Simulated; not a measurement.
# Pressure against volume in DyAgH2

The structure comes from a generated guess, relaxed at this level; another structure or a mixture of phases may lie lower.

Method: DFT PBE, scalar-relativistic, plane waves, PAW, and for the lanthanide a 4f-in-core norm-conserving potential. Plane waves to 630 eV, a 10×10×10 mesh through Γ for the 8-atom cell and 0.10 eV Gaussian smearing; no spin polarisation.

```
Dy Ag H
1.0
    -2.17122    2.17122    5.54157
     2.17122   -2.17122    5.54157
     2.17122    2.17122   -5.54157
Dy Ag H
2 2 4
Cartesian
  0.0000 0.0000 0.0000
  0.0000 2.1712 2.7708
  0.0000 0.0000 5.5416
  2.1712 0.0000 2.7708
  0.0000 0.0000 2.2201
  0.0000 0.0000 8.8630
  0.0000 2.1712 0.5506
  0.0000 2.1712 4.9909
```

The cell was set to several volumes, with shape and atoms relaxed at each where symmetry leaves them free. Pressure is positive in compression, and energies count from the lowest row. No row has a gap on its mesh.

```
row  V (Å³/atom)  P (GPa)  ΔE (meV/atom)
  1       11.495    12.57           54.9
  2       11.886        ?              ?
  3       12.278     5.30           12.2
  4       12.670     2.43            2.9
  5       13.062    -0.02            0.0
  6       13.454    -2.12            2.7
  7       13.846    -3.92           10.2
  8       14.368    -5.92           26.4
```

Task: Find B = −V·ΔP/ΔV from rows 4 and 6 and from rows 1 and 3, and from the two its slope B′ and its value B0 at zero pressure.

Result: Rows 4 and 6 give −(12.670 + 13.454)/2 × (-2.12 − (2.43))/(13.454 − 12.670) = 75.8 GPa at a mean pressure of 0.16 GPa. Rows 1 and 3 give −(11.495 + 12.278)/2 × (5.30 − (12.57))/(12.278 − 11.495) = 110.4 GPa at a mean pressure of 8.94 GPa. So B′ = (110.4 − 75.8)/(8.94 − (0.16)) = 3.94 and B0 = 75.8 − 3.94 × (0.16) = 75.2 GPa. A third-order Birch–Murnaghan fit to all the energies gives B0 = 75.7 GPa and B′ = 4.1.

Task: Estimate the pressure and energy of row 2.

Result: From row 5, V0 = 13.062 × (1 + (-0.02)/75.2) = 13.059 Å³/atom. Murnaghan's form P = (B0/B′)·[(V0/V)^B′ − 1] gives (75.2/3.94) × [(13.059/11.886)^3.94 − 1] = 8.57 GPa; the computed pressure is 8.65 GPa, so the estimate is off by -0.08 GPa. The work of compression from row 3, with the mean of the two pressures, gives ΔE = 12.2 + (8.57 + 5.30)/2 × (12.278 − 11.886)/160.2 × 1000 = 29.2 meV/atom (1 eV/Å³ = 160.2 GPa); the computed value is 29.1 meV/atom.

All volumes keep the k mesh of the relaxed cell. A later test with randomly moved atoms came back to the same energy, though modes that don't fit the test's cell weren't probed.

The lanthanide is trivalent by construction, without f bands, f moments or other valences.

Wall time of the runs with 8 atoms in the input, where recorded: PBE fixed-volume relaxation (7 runs), 2.8 to 3.6 min each; PBE cell relaxation (2 runs), 2.8 to 3.2 min each. They ran on one thread of Arm Neoverse V2. Launch command: `dft run input.yaml --threads 1 --pin off --max-ram 2816MiB --backend cpu --events-out ev --progress --plain --runs-dir out`. The times give a sense of scale, and aren't a controlled comparison. The hosts were shared, so the times are rough. The program was a development build.
